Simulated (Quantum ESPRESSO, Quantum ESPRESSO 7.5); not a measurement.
# 1T-PtSe2, 1 layer, rectangular cell, stepped through strain along the first axis

Wanted: a table for 1T-PtSe2, 1 layer, rectangular cell against strain along the first axis, and what can be fitted to it.

Method: plane-wave DFT, PBE, GBRV ultrasoft pseudopotentials, in Quantum ESPRESSO 7.5.

Report form: the programs' logs are mostly left out.

### 1. The starting structure

The cell holds 6 atoms: 4 Se and 2 Pt. Its edges and angles: a = 3.750 Å, b = 6.495 Å, c = 17.268 Å, α = 90.0°, β = 90.0°, γ = 90.0°. It derives from PtSe2. Vacuum lies along c.

Set-up: Cell and atoms are first relaxed; each strained cell is then held, the other axis too, and the atoms relax in it. A periodic run with 15 Å of vacuum in the starting cell gives the vacuum levels, and bands follow along a path.

Members -2, -1, 0, 1 and 2 took the same steps and show in the table alone.

### 2. Variable-cell relaxation of the reference

What the set-up leaves free in this member is relaxed.

Input file ref.relax.in:

```
&control
  prefix = 'ref.relax'
  outdir = './out'
  pseudo_dir = './pseudo'
  nstep = 80
  forc_conv_thr = 0.0004
  calculation = 'vc-relax'
  etot_conv_thr = 1e-06
/
&system
  ibrav = 0
  nat = 6
  ntyp = 2
  ecutwfc = 50
  ecutrho = 250
  occupations = 'smearing'
  smearing = 'fd'
  degauss = 0.004
/
&electrons
  conv_thr = 1e-09
  mixing_beta = 0.4
  electron_maxstep = 120
  mixing_mode = 'plain'
/
&ions
/
&cell
  cell_dofree = '2Dxy'
  press_conv_thr = 0.3
/
ATOMIC_SPECIES
  Se  78.9710  se_pbe_v1.uspp.F.UPF
  Pt  195.0840  pt_pbe_v1.4.uspp.F.UPF
CELL_PARAMETERS angstrom
  3.75000000000000 0.00000000000000 0.00000000000000
  0.00000000000000 6.49519052838329 0.00000000000000
  0.00000000000000 0.00000000000000 17.26771779549397
ATOMIC_POSITIONS crystal
  Se  0.500000000000 0.166666666700 0.434336493613
  Se  0.000000000100 0.666666666700 0.434336493613
  Pt  0.000000000000 0.000000000000 0.500000000000
  Pt  0.500000000000 0.500000000000 0.500000000000
  Se  0.000000000000 0.333333333400 0.565663506387
  Se  0.500000000000 0.833333333300 0.565663506387
K_POINTS automatic
  8 4 1 0 0 0
```

Launch:

```bash
$ OMP_NUM_THREADS=1 mpirun -n 4 pw.x -nk 2 -in ref.relax.in > ref.relax.out
```

Elapsed: 12 min, on 4 MPI ranks of Arm Neoverse V1, shared host; peak memory 1.1 GiB; 48 min of CPU time.

Relaxation path:

```
step  energy less that of the first step (eV)  largest force (eV/Å)  volume (Å³)
   1                                   0.0000                2.1917       420.59
   2                                  -0.4163                1.3679       426.06
   3                                  -0.6411                0.5947       430.90
   4                                  -0.6892                0.1485       432.91
   5                                  -0.6954                0.0651       432.31
   6                                  -0.7030                0.0039       430.81
   7                                  -0.7114                0.0369       428.58
   8                                  -0.7205                0.0597       425.23
   9                                  -0.7268                0.0491       420.23
  10                                  -0.7273                0.0222       419.52
  11                                  -0.7273                0.0026       419.50
  12                                  -0.7273                0.0002       419.57
  13                                  -0.7273                0.0003       419.57
```

```csv
cell as run,before,after,change
a (Å),3.750,3.745,-0.1 %
b (Å),6.495,6.487,-0.1 %
```

The atoms that moved most (Å, along periodic axes as changes of fractional coordinates times the final cell, across vacuum about the mean position):

| atom | dx | dy | dz | length |
| --- | --- | --- | --- | --- |
| Se2 | 0.000 | 0.000 | -0.175 | 0.175 |
| Se5 | 0.000 | 0.000 | 0.175 | 0.175 |
| Se6 | 0.000 | 0.000 | 0.175 | 0.175 |
| Se1 | 0.000 | 0.000 | -0.175 | 0.175 |

The relaxed structure:

```xyz
6
Lattice="3.7454 0.0000 0.0000 0.0000 6.4875 0.0000 0.0000 0.0000 17.2677" Properties=species:S:1:pos:R:3
Se    1.8727    1.0811    7.3255
Se    0.0000    4.3249    7.3255
Pt    0.0000    0.0000    8.6339
Pt    1.8727    3.2437    8.6339
Se    0.0000    2.1626    9.9422
Se    1.8727    5.4064    9.9422
```

 The last row is no step: it is a fresh SCF in the final cell with a new plane-wave basis, +0 meV from the row before.

Read from the output:

* free energy: -8108.6572 eV
* Fermi energy: -0.4317 eV

### 3. Relaxing the ions, -4 %

Input file m0.relax.in:

```
&control
  prefix = 'm0.relax'
  outdir = './out'
  pseudo_dir = './pseudo'
  nstep = 40
  forc_conv_thr = 0.0003
  calculation = 'relax'
  tstress = .true.
/
&system
  ibrav = 0
  nat = 6
  ntyp = 2
  ecutwfc = 50
  ecutrho = 250
  occupations = 'smearing'
  smearing = 'fd'
  degauss = 0.002
/
&electrons
  conv_thr = 1e-09
  mixing_beta = 0.4
  electron_maxstep = 120
  mixing_mode = 'plain'
/
&ions
/
ATOMIC_SPECIES
  Se  78.9710  se_pbe_v1.uspp.F.UPF
  Pt  195.0840  pt_pbe_v1.4.uspp.F.UPF
CELL_PARAMETERS angstrom
  3.59556482304000 0.00000000000000 0.00000000000000
  0.00000000000000 6.48749905000000 0.00000000000000
  0.00000000000000 0.00000000000000 17.26771779500000
ATOMIC_POSITIONS crystal
  Se  0.500000000000 0.166646397300 0.424230697600
  Se  0.000000000100 0.666646432300 0.424230695500
  Pt  0.000000000000 0.000000000000 0.500000000000
  Pt  0.500000000000 0.500000000000 0.500000000000
  Se  0.000000000000 0.333353567800 0.575769304500
  Se  0.500000000000 0.833353602700 0.575769302400
K_POINTS automatic
  8 4 1 0 0 0
```

Launch:

```bash
$ OMP_NUM_THREADS=1 mpirun -n 4 pw.x -nk 2 -in m0.relax.in > m0.relax.out
```

The job ended after 6.8 min (4 MPI ranks; peak memory 1.1 GiB).

Step by step:

```
step  energy less that of the first step (eV)  largest force (eV/Å)
   1                                   0.0000                0.6126
   2                                  -0.0269                0.4549
   3                                  -0.0475                0.2883
   4                                  -0.0615                0.0610
   5                                  -0.0621                0.0332
   6                                  -0.0622                0.0267
   7                                  -0.0623                0.0167
   8                                  -0.0623                0.0024
```

The atoms that moved most (Å):

```
atom     dx      dy      dz  length
 Se6  0.000  -0.030   0.043   0.053
 Se1  0.000   0.030  -0.043   0.053
 Se5  0.000  -0.030   0.043   0.053
 Se2  0.000   0.030  -0.043   0.053
```

Final coordinates:

```xyz
6
Lattice="3.5956 0.0000 0.0000 0.0000 6.4875 0.0000 0.0000 0.0000 17.2677" Properties=species:S:1:pos:R:3
Se    1.7978    1.1115    7.2824
Se    0.0000    4.3553    7.2824
Pt    0.0000    0.0000    8.6339
Pt    1.7978    3.2437    8.6339
Se    0.0000    2.1322    9.9853
Se    1.7978    5.3760    9.9853
```

The relaxation lowers the energy by 10 meV an atom.

This step gave:

- free energy: -8108.5663 eV
- Fermi energy: -0.0723 eV

### 4. Self-consistent run, -4 %

The self-consistent run of this member.

Input file m0.scf.in:

```
&control
  prefix = 'm0.scf'
  outdir = './out'
  pseudo_dir = './pseudo'
  calculation = 'scf'
  tprnfor = .true.
/
&system
  ibrav = 0
  nat = 6
  ntyp = 2
  ecutwfc = 40
  ecutrho = 200
  occupations = 'smearing'
  smearing = 'fd'
  degauss = 0.002
  nbnd = 32
/
&electrons
  conv_thr = 1e-09
  mixing_beta = 0.4
  electron_maxstep = 120
  mixing_mode = 'plain'
/
ATOMIC_SPECIES
  Se  78.9710  se_pbe_v1.uspp.F.UPF
  Pt  195.0840  pt_pbe_v1.4.uspp.F.UPF
CELL_PARAMETERS angstrom
  3.59556482304000 0.00000000000000 0.00000000000000
  0.00000000000000 6.48749905000000 0.00000000000000
  0.00000000000000 0.00000000000000 17.26771779500000
ATOMIC_POSITIONS crystal
  Se  0.500000000000 0.171331429800 0.421735987700
  Se  0.000000000100 0.671331439400 0.421735987200
  Pt  0.000000000000 0.000000000000 0.500000000000
  Pt  0.500000000000 0.500000000000 0.500000000000
  Se  0.000000000000 0.328668560700 0.578264012800
  Se  0.500000000000 0.828668570200 0.578264012300
K_POINTS automatic
  8 4 1 0 0 0
```

Launch:

```bash
$ OMP_NUM_THREADS=1 mpirun -n 4 pw.x -nk 2 -in m0.scf.in > m0.scf.out
```

Run time: 51 s. Hardware: 4 MPI ranks; peak memory 0.76 GiB; 3.4 min of CPU time.

Read from the output:

| Property | Result |
| --- | --- |
| free energy | -8108.5240 eV |
| Fermi energy | -0.0735 eV |
| valence top, on the run's zero | -0.6336 eV |
| conduction bottom, on the run's zero | 0.4895 eV |
| gap by band count | 1.123 eV |

### 5. Potential by pp.x, -4 %

plot_num = 11 writes the bare and Hartree potential, from which vacuum levels or, in a crystal, the mean potential are read.

Input file m0.pot.in:

```
&inputpp
  prefix = 'm0.scf'
  outdir = './out'
  filplot = 'm0.pot.dat'
  plot_num = 11
/
```

Launch:

```bash
$ OMP_NUM_THREADS=1 mpirun -n 4 pp.x -in m0.pot.in > m0.pot.out
```

The job ended after 1.2 s (4 MPI ranks; peak memory 0.13 GiB).

This step gave:

| Property | Result |
| --- | --- |
| slope of the potential above | 1.24e-4 eV/Å |
| upper vacuum line continued to the top atoms, over the valence top | 5.396 eV |
| slope of the potential below | -9.87e-5 eV/Å |
| lower vacuum line continued to the bottom atoms, over the valence top | 5.396 eV |
| vacuum level at the upper face over the valence top of the mesh | 5.396 eV |
| vacuum level at the lower face over the valence top of the mesh | 5.396 eV |

Electrostatic potential energy of an electron; zero at the highest filled level of the SCF mesh. Table of potential energy, planar mean by z:

```
z (Å)  potential energy, planar mean (eV)
  0.0                                5.40
  0.5                                5.40
  1.0                                5.40
  1.5                                5.40
  2.0                                5.40
  2.5                                5.40
  3.0                                5.40
  3.5                                5.40
  4.0                                5.39
  4.5                                5.38
  5.0                                5.34
  5.5                                5.15
  6.0                                4.36
  6.5                               0.938
  7.0                               -9.22
  7.5                               -11.6
  8.0                               -7.93
  8.5                               -13.2
  9.0                               -11.2
  9.5                               -8.30
 10.0                               -12.5
 10.5                               -4.05
 11.0                                3.12
 11.5                                4.87
 12.0                                5.27
 12.5                                5.36
 13.0                                5.39
 13.5                                5.39
 14.0                                5.40
 14.5                                5.40
 15.0                                5.40
 15.5                                5.40
 16.0                                5.40
 16.5                                5.40
 17.0                                5.40
```

### 6. Band structure, -4 %

Bands along a path place the edges.

m0.bands.in, as its differences from the input of step 4:

```diff
@@ -1,7 +1,6 @@
 &control
-  prefix = 'm0.scf'
+  prefix = 'm0.bands'
   outdir = './out'
   pseudo_dir = './pseudo'
-  calculation = 'scf'
-  tprnfor = .true.
+  calculation = 'bands'
 /
@@ -16,6 +15,6 @@
   degauss = 0.002
-  nbnd = 32
+  nbnd = 34
 /
 &electrons
-  conv_thr = 1e-09
+  conv_thr = 1e-07
   mixing_beta = 0.4
@@ -38,3 +37,8 @@
   Se  0.500000000000 0.828668570200 0.578264012300
-K_POINTS automatic
-  8 4 1 0 0 0
+K_POINTS crystal_b
+5
+  0.0000000000 0.0000000000 0.0000000000 12
+  0.5000000000 0.0000000000 0.0000000000 12
+  0.5000000000 0.5000000000 0.0000000000 12
+  0.0000000000 0.5000000000 0.0000000000 12
+  0.0000000000 0.0000000000 0.0000000000 1
```

Launch:

```bash
$ cp -r out/m0.scf.save out/m0.bands.save
$ cp out/m0.scf.xml out/m0.bands.xml
$ OMP_NUM_THREADS=1 mpirun -n 4 pw.x -nk 4 -in m0.bands.in > m0.bands.out
```

Wall time 2.4 min (4 MPI ranks); peak memory 0.57 GiB; 9.7 min of CPU time.

Numbers from this step:

* valence top, on the run's zero: -0.6302 eV
* conduction bottom, on the run's zero: 0.4639 eV
* gap by band count: 1.094 eV

Band numbers count within the set of bands kept for display. Electronic bands along the path, in eV, zero at the highest filled level of the SCF mesh; v1 is the highest filled band, c1 the lowest empty one:

| point | v4 | v3 | v2 | v1 | c1 | c2 | c3 | c4 |
| --- | --- | --- | --- | --- | --- | --- | --- | --- |
| Γ | -1.62 | -1.00 | -0.31 | 0.00 | 2.15 | 2.52 | 2.73 | 2.76 |
| halfway | -1.06 | -0.70 | -0.51 | -0.35 | 1.39 | 1.46 | 1.78 | 1.91 |
| X | -1.67 | -1.67 | -0.68 | -0.68 | 1.16 | 1.16 | 2.14 | 2.14 |
| halfway | -1.69 | -1.69 | -1.10 | -1.10 | 1.70 | 1.70 | 2.25 | 2.25 |
| S | -2.04 | -2.04 | -1.71 | -1.71 | 2.19 | 2.19 | 2.48 | 2.48 |
| halfway | -1.20 | -1.20 | -0.50 | -0.50 | 1.43 | 1.43 | 1.88 | 1.88 |
| Y | -0.73 | -0.73 | -0.34 | -0.34 | 1.12 | 1.12 | 2.37 | 2.37 |
| halfway | -1.09 | -0.78 | -0.39 | -0.01 | 1.77 | 1.77 | 2.45 | 2.55 |
| Γ | -1.62 | -1.00 | -0.31 | 0.00 | 2.15 | 2.52 | 2.73 | 2.76 |

Along this path the valence top lies near Γ and the conduction bottom near Y.

### 7. Relaxation with pw.x, -3 %

Input file m1.relax.in:

```
&control
  prefix = 'm1.relax'
  outdir = './out'
  pseudo_dir = './pseudo'
  nstep = 40
  forc_conv_thr = 0.0003
  calculation = 'relax'
  tstress = .true.
/
&system
  ibrav = 0
  nat = 6
  ntyp = 2
  ecutwfc = 50
  ecutrho = 250
  occupations = 'smearing'
  smearing = 'fd'
  degauss = 0.002
/
&electrons
  conv_thr = 1e-09
  mixing_beta = 0.4
  electron_maxstep = 120
  mixing_mode = 'plain'
/
&ions
/
ATOMIC_SPECIES
  Se  78.9710  se_pbe_v1.uspp.F.UPF
  Pt  195.0840  pt_pbe_v1.4.uspp.F.UPF
CELL_PARAMETERS angstrom
  3.63301862328000 0.00000000000000 0.00000000000000
  0.00000000000000 6.48749905000000 0.00000000000000
  0.00000000000000 0.00000000000000 17.26771779500000
ATOMIC_POSITIONS crystal
  Se  0.500000000000 0.166646397300 0.424230697600
  Se  0.000000000100 0.666646432300 0.424230695500
  Pt  0.000000000000 0.000000000000 0.500000000000
  Pt  0.500000000000 0.500000000000 0.500000000000
  Se  0.000000000000 0.333353567800 0.575769304500
  Se  0.500000000000 0.833353602700 0.575769302400
K_POINTS automatic
  8 4 1 0 0 0
```

Launch:

```bash
$ OMP_NUM_THREADS=1 mpirun -n 4 pw.x -nk 2 -in m1.relax.in > m1.relax.out
```

Elapsed: 6.8 min, on 4 MPI ranks; peak memory 1.1 GiB.

Relaxation path:

```
step  energy less that of the first step (eV)  largest force (eV/Å)
   1                                   0.0000                0.4411
   2                                  -0.0140                0.3318
   3                                  -0.0249                0.2155
   4                                  -0.0328                0.0529
   5                                  -0.0333                0.0243
   6                                  -0.0333                0.0198
   7                                  -0.0334                0.0130
   8                                  -0.0334                0.0020
```

The atoms that moved most (Å):

| atom | dx | dy | dz | length |
| --- | --- | --- | --- | --- |
| Se6 | 0.000 | -0.022 | 0.032 | 0.039 |
| Se1 | 0.000 | 0.022 | -0.032 | 0.039 |
| Se2 | 0.000 | 0.022 | -0.032 | 0.039 |
| Se5 | 0.000 | -0.022 | 0.032 | 0.039 |

The relaxation lowers the energy by 6 meV an atom.

This step gave:

```
free energy  : -8108.6059 eV
Fermi energy : -0.1873 eV
```

### 8. Self-consistent run, -3 %

Input file m1.scf.in:

```
&control
  prefix = 'm1.scf'
  outdir = './out'
  pseudo_dir = './pseudo'
  calculation = 'scf'
  tprnfor = .true.
/
&system
  ibrav = 0
  nat = 6
  ntyp = 2
  ecutwfc = 40
  ecutrho = 200
  occupations = 'smearing'
  smearing = 'fd'
  degauss = 0.002
  nbnd = 32
/
&electrons
  conv_thr = 1e-09
  mixing_beta = 0.4
  electron_maxstep = 120
  mixing_mode = 'plain'
/
ATOMIC_SPECIES
  Se  78.9710  se_pbe_v1.uspp.F.UPF
  Pt  195.0840  pt_pbe_v1.4.uspp.F.UPF
CELL_PARAMETERS angstrom
  3.63301862328000 0.00000000000000 0.00000000000000
  0.00000000000000 6.48749905000000 0.00000000000000
  0.00000000000000 0.00000000000000 17.26771779500000
ATOMIC_POSITIONS crystal
  Se  0.500000000000 0.170045403800 0.422373085900
  Se  0.000000000100 0.670045393700 0.422373087700
  Pt  0.000000000000 0.000000000000 0.500000000000
  Pt  0.500000000000 0.500000000000 0.500000000000
  Se  0.000000000000 0.329954606400 0.577626912300
  Se  0.500000000000 0.829954596200 0.577626914100
K_POINTS automatic
  8 4 1 0 0 0
```

Launch:

```bash
$ OMP_NUM_THREADS=1 mpirun -n 4 pw.x -nk 2 -in m1.scf.in > m1.scf.out
```

Elapsed: 49 s, on 4 MPI ranks; peak memory 0.81 GiB.

Numbers from this step:

* free energy: -8108.5636 eV
* Fermi energy: -0.154 eV
* valence top, on the run's zero: -0.7710 eV
* conduction bottom, on the run's zero: 0.4307 eV
* gap by band count: 1.202 eV

### 9. Relaxation with pw.x, 3 %

Input file m7.relax.in:

```
&control
  prefix = 'm7.relax'
  outdir = './out'
  pseudo_dir = './pseudo'
  nstep = 40
  forc_conv_thr = 0.0003
  calculation = 'relax'
  tstress = .true.
/
&system
  ibrav = 0
  nat = 6
  ntyp = 2
  ecutwfc = 50
  ecutrho = 250
  occupations = 'smearing'
  smearing = 'fd'
  degauss = 0.002
/
&electrons
  conv_thr = 1e-09
  mixing_beta = 0.4
  electron_maxstep = 120
  mixing_mode = 'plain'
/
&ions
/
ATOMIC_SPECIES
  Se  78.9710  se_pbe_v1.uspp.F.UPF
  Pt  195.0840  pt_pbe_v1.4.uspp.F.UPF
CELL_PARAMETERS angstrom
  3.85774142472000 0.00000000000000 0.00000000000000
  0.00000000000000 6.48749905000000 0.00000000000000
  0.00000000000000 0.00000000000000 17.26771779500000
ATOMIC_POSITIONS crystal
  Se  0.500000000000 0.166646397300 0.424230697600
  Se  0.000000000100 0.666646432300 0.424230695500
  Pt  0.000000000000 0.000000000000 0.500000000000
  Pt  0.500000000000 0.500000000000 0.500000000000
  Se  0.000000000000 0.333353567800 0.575769304500
  Se  0.500000000000 0.833353602700 0.575769302400
K_POINTS automatic
  8 4 1 0 0 0
```

Launch:

```bash
$ OMP_NUM_THREADS=1 mpirun -n 4 pw.x -nk 2 -in m7.relax.in > m7.relax.out
```

Wall time 8.2 min (4 MPI ranks); peak memory 1.1 GiB.

The steps of the relaxation:

```csv
step,energy less that of the first step (eV),largest force (eV/Å)
1,0.0000,0.3455
2,-0.0089,0.2768
3,-0.0163,0.2007
4,-0.0230,0.0858
5,-0.0245,0.0208
6,-0.0245,0.0168
7,-0.0245,0.0126
8,-0.0246,0.0062
```

The atoms that moved most (Å):

```
atom     dx      dy      dz  length
 Se2  0.000  -0.018   0.030   0.035
 Se5  0.000   0.018  -0.030   0.035
 Se6  0.000   0.018  -0.030   0.035
 Se1  0.000  -0.018   0.030   0.035
```

The relaxation lowers the energy by 4 meV an atom.

This step gave:

```
free energy  : -8108.6098 eV
Fermi energy : -0.6091 eV
```

(Continued in part 2 of 2.)

[Logs are printed without paths, hosts, clocks, repeated set-up lines and the standing remarks that a program may print on its own settings, such as how far it seeks lower states.]

[Hosts, paths, dates, database ids (printed as entryN), source tags and the programs' standing remarks are cut or masked in the printed files.]

[Maps of the electrostatic potential energy from the unnamed code leave out the sawtooth potential of an applied field or a dipole correction, so their vacuum need not be flat; planar profiles and work functions include it.]
